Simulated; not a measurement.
Level of theory: DFT PBE, scalar-relativistic, plane waves, PAW, and for the lanthanide a 4f-in-core norm-conserving potential. All cells share a 690 eV cutoff and Γ-centred k meshes spaced at most about 0.3 Å⁻¹ (about 0.25 or finer for metals, 2π included). No spin polarisation.

Temperature and zero-point effects are left out.

Two forms of Tm₃F were relaxed alike.

1.

```cif
data_structure
_symmetry_space_group_name_H-M 'P4/mmm'
_symmetry_Int_Tables_number 123
_cell_length_a 3.3115
_cell_length_b 3.3115
_cell_length_c 8.6625
_cell_angle_alpha 90.000
_cell_angle_beta 90.000
_cell_angle_gamma 90.000
_cell_volume 94.99
loop_
_atom_site_label
_atom_site_type_symbol
_atom_site_symmetry_multiplicity
_atom_site_Wyckoff_symbol
_atom_site_fract_x
_atom_site_fract_y
_atom_site_fract_z
_atom_site_occupancy
Tm1 Tm 1 b 0.00000 0.00000 0.50000 1
Tm2 Tm 2 h 0.50000 0.50000 0.78599 1
F1 F 1 a 0.00000 0.00000 0.00000 1
```

2.

```cif
data_structure
_symmetry_space_group_name_H-M 'Amm2'
_symmetry_Int_Tables_number 38
_cell_length_a 3.4127
_cell_length_b 10.1589
_cell_length_c 5.7407
_cell_angle_alpha 90.000
_cell_angle_beta 90.000
_cell_angle_gamma 90.000
_cell_volume 199.02
loop_
_atom_site_label
_atom_site_type_symbol
_atom_site_symmetry_multiplicity
_atom_site_Wyckoff_symbol
_atom_site_fract_x
_atom_site_fract_y
_atom_site_fract_z
_atom_site_occupancy
Tm1 Tm 2 b 0.50000 0.00000 0.34843 1
Tm2 Tm 4 d 0.00000 0.16750 0.80025 1
F1 F 2 a 0.00000 0.00000 0.04956 1
```

Task: Which would you expect to be lower, and how large is the difference?

Result: Cell 2 is lower, by 0.31 eV/atom. Cell 1 has space group P4/mmm (No. 123), 23.7 Å³/atom and no gap on its mesh; cell 2 has space group Amm2 (No. 38), 24.9 Å³/atom and no gap. Counting Tm atoms around F (those within 1.25 times the shortest such distance or 1.15 times the sum of covalent radii; the shortest distance is added where it is long for a bond), cell 1 has F 8 from 3.0 Å and cell 2 has F 4. The lower one is the more open, so pressure narrows the difference. In cell 1, around Tm on a site of symmetry 4/mmm lie 12 Tm at 3.31–3.41 Å; Tm on a site of symmetry 4mm has 4 F at 2.99 Å, 8 Tm at 3.31–3.41 Å and 1 Tm at 3.71 Å; F has 8 Tm at 2.99 Å and 4 F at 3.31 Å. In cell 2, around Tm on a site of symmetry mm2 lie 2 F at 2.42 Å, 6 Tm at 3.41–3.54 Å and 8 Tm at 3.79–3.96 Å; Tm on a site of symmetry m has 1 F at 2.22 Å, 7 Tm at 3.32–3.54 Å, 1 F at 3.67 Å and 4 Tm at 3.79–3.96 Å; around F lie 2 Tm at 2.22 Å and 2 Tm at 2.42 Å. Origin: cell 1, invented; cell 2, invented, then shaken at random and relaxed again. Shaken at random and relaxed again, cell 1 falls into a cell with space group Amm2 (No. 38), 0.35 eV/atom lower and the lowest form computed, so it is a saddle point or a shallow minimum.

Cells without such a test can be saddle points. Some structure types and database cells were kept out of the candidates from the start, so a known form may be missing.

The lanthanide is trivalent by construction, without f bands, f moments or other valences.
